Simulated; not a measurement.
The cell is AlBAs2, ordered on the zincblende lattice (P-4m2) with 8 atoms a cell; cell and atoms were relaxed with r2SCAN. Around B lie 4 As at 2.16 Å; around As lie 4 B at 2.16 Å; around As lie 2 B at 2.16 Å and 2 Al at 2.40 Å; around Al lie 4 As at 2.38–2.40 Å; around As lie 4 Al at 2.38 Å.

Space group P-4m2 (No. 115). a = 3.663 Å, b = 3.663 Å, c = 10.755 Å, α = 90.00°, β = 90.00°, γ = 90.00°

| atom | site | symmetry | x | y | z |
| --- | --- | --- | --- | --- | --- |
| B | 2g | 2mm. | 0.5000 | 0.0000 | 0.8933 |
| As | 1b | -4m2 | 0.5000 | 0.5000 | 0.0000 |
| As | 2e | 2mm. | 0.0000 | 0.0000 | 0.2135 |
| Al | 2g | 2mm. | 0.5000 | 0.0000 | 0.3581 |
| As | 1c | -4m2 | 0.5000 | 0.5000 | 0.5000 |

3 runs of a plane-wave code on this cell differ in the functional (and in the settings that go with it). Levels are in eV from each run's valence top; v1 is the last filled band, c1 the first empty one.

Run A, mean stress -0.2 GPa (compression positive):

| point | v2 | v1 | c1 | c2 |
| --- | --- | --- | --- | --- |
| Γ | 0.00 | 0.00 | 1.27 | 1.52 |
| X | -0.77 | -0.77 | 1.95 | 2.02 |
| M | -3.61 | -3.61 | 1.30 | 1.57 |
| Z | -0.32 | -0.32 | 1.34 | 1.42 |
| R | -0.78 | -0.77 | 2.63 | 2.65 |
| A | -3.90 | -3.84 | 1.93 | 2.68 |

Run B, mean stress -0.4 GPa (compression positive):

| point | v2 | v1 | c1 | c2 |
| --- | --- | --- | --- | --- |
| Γ | 0.00 | 0.00 | 1.96 | 2.21 |
| X | -0.79 | -0.78 | 2.63 | 2.71 |
| M | -3.64 | -3.64 | 1.98 | 2.24 |
| Z | -0.32 | -0.32 | 2.03 | 2.11 |
| R | -0.79 | -0.79 | 3.33 | 3.35 |
| A | -3.94 | -3.88 | 2.61 | 3.37 |

Run C, mean stress +1.9 GPa (compression positive):

| point | v2 | v1 | c1 | c2 |
| --- | --- | --- | --- | --- |
| Γ | 0.00 | 0.00 | 0.57 | 0.84 |
| X | -0.69 | -0.68 | 1.18 | 1.24 |
| M | -3.32 | -3.32 | 0.69 | 0.92 |
| Z | -0.30 | -0.30 | 0.63 | 0.75 |
| R | -0.69 | -0.68 | 1.80 | 1.81 |
| A | -3.63 | -3.58 | 1.29 | 1.96 |

Task: Match the runs to PBE, HSE06, PBE0.

Result: A is HSE06, B is PBE0, C is PBE. In order of the gap: PBE 0.57, HSE06 1.27, PBE0 1.96 eV.

Simulation only: spin-unpolarised, and no claim that this is the phase found in nature.

Spin-orbit coupling is left out.

The stress of a hybrid is loosely converged in these runs.

The meshes of the hybrids are coarse, so their gaps aren't converged to the digits shown.

Wall time of the runs with 8 atoms in the input: PBE band structure, 26 s; PBE relaxation, 39 s; r2SCAN relaxation, 56 s; HSE06 single point, 2.9 min; PBE0 single point, 3.4 min. They ran on 4 threads of Intel Xeon at 2.5 GHz (Skylake/Cascade Lake). Launch command: `dft run input.yaml --threads 4 --pin off --max-ram 6451MiB --backend cpu --events-out ev --progress --plain --runs-dir out`. This isn't a like-for-like benchmark. The hosts were shared, so the times are rough. The program was a development build.
